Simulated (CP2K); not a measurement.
GaAs under changes of volume

One of the cells (27.816 Å³/atom); the others are scaled copies at fixed shape and fractional positions:

```
Ga As
1.0
     5.45633    0.00000    0.00000
     0.00000    3.21527    0.00000
     0.00000   -0.53146    3.17105
Ga As
1 1
Cartesian
  0.0000 0.3704 0.4376
  0.0000 1.8634 2.2017
```

The cell was built by a generator and needn't be a form met in nature.

| Quantity | Value |
| --- | --- |
| Program | CP2K 2026.2 |
| Functional | PBE |
| Potentials or basis | POTENTIAL_UZH Ga GTH-PBE-q13, As GTH-PBE-q5; TZVP-MOLOPT-PBE-GTH basis |
| Density cutoff | 6123 eV |
| k mesh | 5 × 8 × 8 |
| Occupations | fermi-dirac, width 0.05 eV |
| Spin | no spin polarisation |

| volume (Å³/atom) | energy over the lowest point (meV/atom) | pressure (GPa) | largest force (eV/Å) |
| --- | --- | --- | --- |
| 26.147 | 817.46 | 49.8 | 14.430 |
| 26.703 | 651.42 | 45.8 | 13.776 |
| 27.259 | ? | ? | ? |
| 27.816 | 358.05 | 38.8 | 12.565 |
| 28.372 | 228.68 | 35.7 | 12.003 |
| 28.928 | 109.60 | 32.9 | 11.469 |
| 29.485 | 0.00 | 30.3 | 10.960 |

Question: What does the run at 27.259 Å³/atom give?

Answer: Energy over the lowest point 498.64 meV/atom; pressure 42.2 GPa; largest force 13.155 eV/Å.

Worked out: A Birch-Murnaghan fit of order 3 (a polynomial in V^(-2/3)) to the other rows has no minimum within the range. It gives 498.76 meV/atom at 27.259 Å³/atom, against the run's 498.64, and -dE/dV = 42.2 GPa, against 42.2.

Energies are extrapolated to zero smearing.

Caveats: the basis of atomic orbitals isn't converged, which shifts pressures, moduli and gaps; forces of over 1 eV/Å show positions far from the minimum, so gaps and moduli don't describe the material at rest; this functional lacks dispersion, which binds the layers, so the pressure and a relaxed spacing across them are unreliable (some runs).

Time and hardware: 7 timed runs behind this (PBE single point; inputs of 2 atoms) needed 32 to 40 s of wall time each (median 34 s), on one thread of Arm Neoverse V1. Launch command: `OMP_NUM_THREADS=1 cp2k.psmp -i gaas_eos.inp -o gaas_eos.out`. The hosts were shared with other jobs.
